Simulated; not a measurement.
The calculation used an electronic-structure code, DFT PBE, scalar-relativistic, plane waves, PAW. All cells share a 420 eV cutoff and Γ-centred k meshes spaced at most about 0.3 Å⁻¹ (about 0.25 or finer for metals, 2π included). No spin polarisation in the final relaxations.

All energies are static (0 K, no zero-point motion).

Two relaxed structures of P:

A.

```cif
data_structure
_symmetry_space_group_name_H-M 'R-3m:H'
_symmetry_Int_Tables_number 166
_cell_length_a 3.4807
_cell_length_b 3.4807
_cell_length_c 9.2090
_cell_angle_alpha 90.000
_cell_angle_beta 90.000
_cell_angle_gamma 120.000
_cell_volume 96.62
loop_
_atom_site_label
_atom_site_type_symbol
_atom_site_symmetry_multiplicity
_atom_site_Wyckoff_symbol
_atom_site_fract_x
_atom_site_fract_y
_atom_site_fract_z
_atom_site_occupancy
P1 P 6 c 0.33333 0.66667 0.93730 1
```

B.

```cif
data_structure
_symmetry_space_group_name_H-M 'R-3:H'
_symmetry_Int_Tables_number 148
_cell_length_a 5.8542
_cell_length_b 5.8542
_cell_length_c 13.1072
_cell_angle_alpha 90.000
_cell_angle_beta 90.000
_cell_angle_gamma 120.000
_cell_volume 389.03
loop_
_atom_site_label
_atom_site_type_symbol
_atom_site_symmetry_multiplicity
_atom_site_Wyckoff_symbol
_atom_site_fract_x
_atom_site_fract_y
_atom_site_fract_z
_atom_site_occupancy
P1 P 18 f 0.33066 0.32522 0.11881 1
P2 P 3 a 0.00000 0.00000 0.00000 1
```

**Question.** Which would you expect to be lower, and how large is the difference?

**Answer.** A is lower, by 190 meV/atom. A has space group R-3m (No. 166), 16.1 Å³/atom and no gap on its mesh; B has space group R-3 (No. 148), 18.5 Å³/atom and no gap. Counting all near atoms (those within 1.25 times the shortest such distance or 1.15 times the sum of covalent radii; a plus sign parts nearer from farther groups; a slash parts the counts of unlike sites), A has P 3+3 and B has P 4/6. Both come from invented guesses. The part of the Crystallography Open Database at hand lists P in space groups No. 2, 13, 64, 123; no cell shown has one of them.

No dispersion correction is applied, so the spacing and binding between layers, chains or molecules are poorly described (R-3m), and this can change margins and order among such cells. Cells relaxed within their symmetry can be saddle points.

Timing: of two of the runs behind this (PBE cell relaxation; inputs of 2 to 7 atoms), the shorter took 52 s of wall time and the longer 5.5 min, on one thread of Arm Neoverse V1. Launch command: `dft run input.yaml --threads 1 --pin off --max-ram 2560MiB --backend cpu --events-out ev --progress --plain --runs-dir out`. The hosts were shared, and the program was a development build.
